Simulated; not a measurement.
input.yaml

```yaml
crystal:
  lattice:
    - [-1.8646437122, 1.8646437122, 1.8646437122]
    - [1.8646437122, -1.8646437122, 1.8646437122]
    - [1.8646437122, 1.8646437122, -1.8646437122]
  atoms:
    - { symbol: Sc, position: [0.0, 0.0, 0.0] }
hamiltonian:
  xc: rpbe
  pseudopotentials:
    kind: paw
    paw:
      Sc: "pseudopotentials/Sc.paw"
basis:
  ecutwfc: 420
  fft_grid_basis: typed
kpoints:
  mp_grid: { grid: [13, 13, 13], shift: [0, 0, 0] }
magnetization:
  spin_polarized: false
scf:
  occupations: { method: fermi_dirac, width: 0.1 }
  lower_state_search: "off"
output:
  stress: true
```

and its output:

```
Engine: dft, aarch64-unknown-linux-gnu
Pseudopotentials: kind: paw
Pseudopotential: Sc, paw, valence charge 11, recommended cutoff 420 eV (normal) 
Functional definition: RPBE
  parameter kappa = 0.804
  parameter beta = 0.06672455060314922
  exchange = rpbe_x(kappa = kappa, mu = beta*pi^2/3)
  correlation = pbe_c(beta = beta)
Crystal: 1 atoms, lattice volume = 25.933 Å³
Basis set: ecut = 420 eV, 531 PW (Γ)
Bands: 10, of which v1, the nominal top of the filled ones, is band 6 counted from 1 (5 counted from 0)
Symmetry: 48 space group operations
Space group: Im-3m (ITA 229), of the structure as read, at distance tolerance 3.0e-5 Å
k-points: 84 of 2197
Non-local potential: Sc, projectors of the file, l = 0: 3, l = 1: 2, l = 2: 3, l = 3: 1
PAW form: soft (Blöchl's): semilocal exchange-correlation on the pseudo side does not see the compensation charge
PAW frozen core: Sc, regenerated for the run's functional, and the local potential with it (the file was generated under x = pbe(κ = 0.804, μ = 0.2195149727645171), c = pbe(β = 0.06672455060314922))
PAW one-centre angular grid: Sc, 590 points (default); XC on 64 Gauss nodes
Initial density: superposition of atomic densities (neutral atoms: chi_scale 0, normalization atom), corrected by the library's trained network
Initial wavefunctions: pseudopotential atomic-orbital guess
Functional: x = rpbe, c = pbe(β = 0.06672455060314922)
SCF iter   1: F=—  HF=-2140.102454 eV  |F-HF|=—  |Δ(HF+E_count)|=         —  Δρ=2.52e-3  dr2=1.35e-3  ethr=1.77e-3  ⟨swp⟩=4.0  Hψ=4329  notcnv=0
SCF iter   2: F=—  HF=-2140.102392 eV  |F-HF|=—  |Δ(HF+E_count)|=   6.18e-5  Δρ=1.28e-3  dr2=2.05e-4  ethr=1.23e-5  ⟨swp⟩=1.2  Hψ=1561  notcnv=0
SCF iter   3: F=—  HF=-2140.102568 eV  |F-HF|=—  |Δ(HF+E_count)|=   1.75e-4  Δρ=4.10e-4  dr2=3.39e-5  ethr=1.86e-6  ⟨swp⟩=2.8  Hψ=1314  notcnv=0
SCF iter   4: F=—  HF=-2140.102580 eV  |F-HF|=—  |Δ(HF+E_count)|=   1.21e-5  Δρ=4.58e-5  dr2=3.54e-7  ethr=3.09e-7  ⟨swp⟩=2.6  Hψ=1370  notcnv=0
SCF iter   5: F=—  HF=-2140.102580 eV  |F-HF|=—  |Δ(HF+E_count)|=   9.25e-8  Δρ=2.60e-5  dr2=2.56e-7  ethr=3.22e-9  ⟨swp⟩=3.0  Hψ=1404  notcnv=0
SCF iter   6: F=-2140.102580 eV  HF=-2140.102580 eV  |F-HF|=3.61e-8  |Δ(HF+E_count)|=   6.50e-8  Δρ=1.16e-5  dr2=5.08e-8  ethr=9.09e-10  ⟨swp⟩=2.0  Hψ=2510  notcnv=0
SCF 1 converged in 6 iterations: F = -2140.102580 eV  dr2 = 5.08e-8
SCF converged after 6 iterations
Free energy (F): -2140.102580 eV
Harris-Foulkes:  -2140.102580 eV  (|F-HF|=3.61e-8)
Internal energy: -2140.020965 eV  (E = F + TS)
E sigma→0 (E₀):  -2140.061773 eV
Entropy (-TS):   -0.081614 eV (-81.614 meV/atom)
Fermi energy:    8.900754 eV
--- Per-component energies (eV) ---
  E_band       = -175.899746
  E_kinetic    = 259.510003
  E_local      = -861.922843  (includes V_loc(G=0)·N_el)
  E_nonlocal   = 81.865840
  E_hartree    = 294.149136
  E_xc         = -104.104974
  E_vxc        = -128.392551  (∫ρ·V_xc dr)
  E_paw        = -959.324506  (= ΣΔE_a)
  E_vpaw       = -115.265772  (= ΣTr[D̂ρ^β])
  E_aug_tail   = 0.000009  (compensation charges beyond the density's cutoff)
  E_ewald      = -850.141532
  E_core_change = -0.052098  (= ΣΔE_core)
  E_smearing   = -0.081614  (= −TS)
  E_closure    = 0.000000  (closes the sum)
  Σ components = -2140.102580   (vs F -2140.102580, Δ=0.00e0)
--- Stress (GPa, compression-positive) ---
       -0.012059      -0.000000      -0.000000
       -0.000000      -0.012059       0.000000
        0.000000       0.000000      -0.012059
  P = ⅓ Tr σ = -0.0121 GPa (-0.121 kbar)
```

Time and hardware: the RPBE equation of state behind this needed 0.82 s of wall time on 2 threads of Arm Neoverse V1. The host was shared, so the time is rough. The program was a development build.
